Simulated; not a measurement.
input.yaml

```yaml
crystal:
  lattice:
    - [4.9310209661, 0.0, 0.0]
    - [-2.465510483, 4.2703894232, 0.0]
    - [0.0, 0.0, 2.9663512423]
  atoms:
    - { symbol: Cd, position: [0.0, 0.0, 0.0] }
    - { symbol: Cd, position: [0.3333333333, 0.6666666667, 0.5] }
    - { symbol: Cd, position: [0.6666666667, 0.3333333333, 0.5] }
hamiltonian:
  xc: pbe
  pseudopotentials:
    kind: paw
    paw:
      Cd: "pseudopotentials/Cd.paw"
basis:
  ecutwfc: 420
  fft_grid_basis: typed
kpoints:
  mp_grid: { grid: [9, 9, 13], shift: [0, 0, 0] }
magnetization:
  spin_polarized: false
scf:
  occupations: { method: fermi_dirac, width: 0.1 }
output:
  stress: true
```

and its output:

```
Engine: dft, x86_64-unknown-linux-gnu
Pseudopotentials: kind: paw
Pseudopotential: Cd, paw, valence charge 20, recommended cutoff 420 eV (normal) 
Functional definition: PBE
  parameter kappa = 0.804
  parameter beta = 0.06672455060314922
  exchange = pbe_x(kappa = kappa, mu = beta*pi^2/3)
  correlation = pbe_c(beta = beta)
Crystal: 3 atoms, lattice volume = 62.464 Å³
Basis set: ecut = 420 eV, 1191 PW (Γ)
Bands: 35, of which v1, the nominal top of the filled ones, is band 30 counted from 1 (29 counted from 0)
Symmetry: 24 space group operations
Space group: P6/mmm (ITA 191), of the structure as read, at distance tolerance 4.0e-5 Å
k-points: 84 of 1053
Non-local potential: Cd, projectors of the file, l = 0: 3, l = 1: 2, l = 2: 2, l = 3: 1
PAW form: soft (Blöchl's): semilocal exchange-correlation on the pseudo side does not see the compensation charge
PAW one-centre angular grid: Cd, 590 points (default); XC on 64 Gauss nodes
Initial density: superposition of atomic densities (neutral atoms: chi_scale 0, normalization atom), corrected by the library's trained network
Initial wavefunctions: pseudopotential atomic-orbital guess
Functional: x = pbe(κ = 0.804, μ = 0.2195149727645171), c = pbe(β = 0.06672455060314922)
SCF iter   1: F=—  HF=-24763.034564 eV  |F-HF|=—  |Δ(HF+E_count)|=         —  Δρ=9.94e-4  dr2=6.01e-4  ethr=1.77e-3  ⟨swp⟩=5.8  Hψ=10202  notcnv=0
SCF iter   2: F=—  HF=-24763.035421 eV  |F-HF|=—  |Δ(HF+E_count)|=   8.57e-4  Δρ=6.19e-4  dr2=2.33e-4  ethr=1.00e-6  ⟨swp⟩=2.2  Hψ=5098  notcnv=0
SCF iter   3: F=—  HF=-24763.035486 eV  |F-HF|=—  |Δ(HF+E_count)|=   6.44e-5  Δρ=1.59e-4  dr2=1.93e-5  ethr=3.88e-7  ⟨swp⟩=2.8  Hψ=4370  notcnv=0
SCF iter   4: F=—  HF=-24763.035488 eV  |F-HF|=—  |Δ(HF+E_count)|=   2.53e-6  Δρ=4.29e-5  dr2=1.31e-6  ethr=3.21e-8  ⟨swp⟩=2.1  Hψ=4175  notcnv=0
iter 5 did not close the SCF: its close was put off for the readings that it lacked (scf_convergence_deferred on its scf_iter line)
SCF iter   5: F=-24763.035488 eV  HF=-24763.035488 eV  |F-HF|=3.40e-8  |Δ(HF+E_count)|=   2.12e-8  Δρ=1.18e-5  dr2=8.17e-8  ethr=2.19e-9  ⟨swp⟩=2.0  Hψ=4325  notcnv=0
SCF iter   6: F=-24763.035488 eV  HF=-24763.035488 eV  |F-HF|=7.29e-9  |Δ(HF+E_count)|=   1.07e-8  Δρ=3.87e-6  dr2=1.08e-8  ethr=1.36e-10  ⟨swp⟩=2.0  Hψ=10111  notcnv=0
SCF 1 converged in 6 iterations: F = -24763.035488 eV  dr2 = 1.08e-8
SCF converged after 6 iterations
Free energy (F): -24763.035488 eV
Harris-Foulkes:  -24763.035488 eV  (|F-HF|=7.29e-9)
Internal energy: -24763.002484 eV  (E = F + TS)
E sigma→0 (E₀):  -24763.018986 eV
Entropy (-TS):   -0.033005 eV (-11.002 meV/atom)
Fermi energy:    15.485859 eV
--- Per-component energies (eV) ---
  E_band       = -1144.619851
  E_kinetic    = 1516.834501
  E_local      = -8606.478121  (includes V_loc(G=0)·N_el)
  E_nonlocal   = 95.928026
  E_hartree    = 4065.841806
  E_xc         = -532.808292
  E_vxc        = -668.485320  (∫ρ·V_xc dr)
  E_paw        = -12245.725521  (= ΣΔE_a)
  E_vpaw       = -1614.097580  (= ΣTr[D̂ρ^β])
  E_aug_tail   = 0.000040  (compensation charges beyond the density's cutoff)
  E_ewald      = -9056.594922
  E_smearing   = -0.033005  (= −TS)
  E_closure    = 0.000000  (closes the sum)
  Σ components = -24763.035488   (vs F -24763.035488, Δ=0.00e0)
--- Stress (GPa, compression-positive) ---
        6.772868       0.000000       0.000000
        0.000000       6.772868       0.000000
        0.000000       0.000000       6.806656
  P = ⅓ Tr σ = 6.7841 GPa (67.841 kbar)
```

Time and hardware: the PBE equation of state behind this (3 atoms in its input) needed 12 s on one thread (processor not recorded). The program was a development build.
